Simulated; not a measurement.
Below is a relaxed structure of La2Y2O. The cell was found from a proposed guess, not taken from experiment.

The calculation used DFT PBE, scalar-relativistic, plane waves, PAW. Cutoff 420 eV, Γ-centred mesh, Gaussian smearing, no spin polarisation.

```
La Y O
1.0
     4.83767    0.00000    0.00000
     0.00000    4.83767    0.00000
     0.00000    0.00000    5.58040
La Y O
2 2 1
Direct
  0.50000 0.50000 0.00000
  0.00000 0.00000 0.00000
  0.00000 0.50000 0.50000
  0.50000 0.00000 0.50000
  0.50000 0.50000 0.50000
```

Formation energies are uncorrected and refer to the elements' standard structures at the same level (O₂ as a molecule).

(1) Find its symmetry and describe it.

(2) What is its formation energy per atom?

(3) Is it a metal?

Results:

(1) P4/mmm (No. 123). Conventional cell: a = 4.838 Å, c = 5.580 Å. La on its first site has 2 O at 2.79 Å, 4 La at 3.42 Å and 8 Y at 3.69 Å; La on its second site is surrounded by 4 La at 3.42 Å and 8 Y at 3.69 Å; Y is surrounded by 2 O at 2.42 Å, 4 Y at 3.42 Å and 8 La at 3.69 Å; around O lie 4 Y at 2.42 Å and 2 La at 2.79 Å.

(2) −1.07 eV/atom.

(3) Yes, bands cross the Fermi level on the 6×6×6 mesh.

The last run used a 6×6×6 mesh for its 5-atom cell and Gaussian smearing of 0.10 eV. The cell is a metal run without spin; a magnetic state may lie lower. Symmetry constrained the relaxation, so the result can be a saddle point. Another cell of the same search, in I4/mmm, lies 59 meV/atom lower, so this cell isn't the stable form at this level.

Time and hardware: 3 of the runs behind this (PBE cell relaxation; inputs of 5 atoms) took 29 to 66 s of wall time each, on one thread of Arm Neoverse V2. Launch command: `dft run input.yaml --threads 1 --pin off --max-ram 2560MiB --backend cpu --events-out ev --progress --plain --runs-dir out`. The hosts were shared with other jobs. The program was a development build.
